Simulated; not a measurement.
Level of theory: DFT PBE, scalar-relativistic, plane waves, PAW. All cells share a 420 eV cutoff and Γ-centred k meshes spaced about 0.3 Å⁻¹ or finer (0.25 for metals, 2π included). No spin polarisation.

A search over trial structures of Sc₃PIr₄ gave this relaxed cell.

```cif
data_structure
_symmetry_space_group_name_H-M 'Pmmm'
_symmetry_Int_Tables_number 47
_cell_length_a 3.1407
_cell_length_b 3.6057
_cell_length_c 11.8451
_cell_angle_alpha 90.000
_cell_angle_beta 90.000
_cell_angle_gamma 90.000
_cell_volume 134.14
loop_
_atom_site_label
_atom_site_type_symbol
_atom_site_symmetry_multiplicity
_atom_site_Wyckoff_symbol
_atom_site_fract_x
_atom_site_fract_y
_atom_site_fract_z
_atom_site_occupancy
Sc1 Sc 2 s 0.50000 0.00000 0.74074 1
Sc2 Sc 1 b 0.50000 0.00000 0.00000 1
P1 P 1 c 0.00000 0.00000 0.50000 1
Ir1 Ir 2 r 0.00000 0.50000 0.61957 1
Ir2 Ir 2 r 0.00000 0.50000 0.87077 1
```

Task: Does it survive phonon and random-displacement tests?

Result: As far as tested, yes. The phonons at Γ show no imaginary mode. (Phonon run: 10×8×4 k mesh, Gaussian smearing of 0.10 eV.) After random moves of the atoms it relaxes back. Other q points weren't tested. The optical modes at Γ run from 42 to 425 cm⁻¹. Sc on a site of symmetry mm2 is surrounded by 8 Ir at 2.79–2.84 Å, 3 Sc at 3.07–3.14 Å, 2 P at 3.26 Å and 2 Sc at 3.61 Å; Sc on a site of symmetry mmm has 8 Ir at 2.84 Å, 4 Sc at 3.07–3.14 Å and 2 Sc at 3.61 Å; around P lie 4 Ir at 2.29 Å, 2 P at 3.14 Å and 4 Sc at 3.26 Å; Ir on its first site has 2 P at 2.29 Å, 4 Sc at 2.79 Å and 4 Ir at 2.83–3.14 Å; 1 more site not described.

These runs have no spin–orbit coupling, which can matter for Ir. Phonons of metals hang on the k mesh and the smearing.

Wall times, where recorded: PBE cell relaxation (8 atoms), 8.5 min on one thread; PBE phonon run, 14 min on 3 threads. They ran on Intel Xeon at 2.5 GHz (Skylake/Cascade Lake). Launch command of the longer: `dft run input.yaml --threads 3 --pin off --max-ram 7680MiB --backend cpu --events-out ev --progress --plain --runs-dir out`. The times give a sense of scale, and aren't a controlled comparison. The hosts were shared, so the times are rough. The program was a development build.
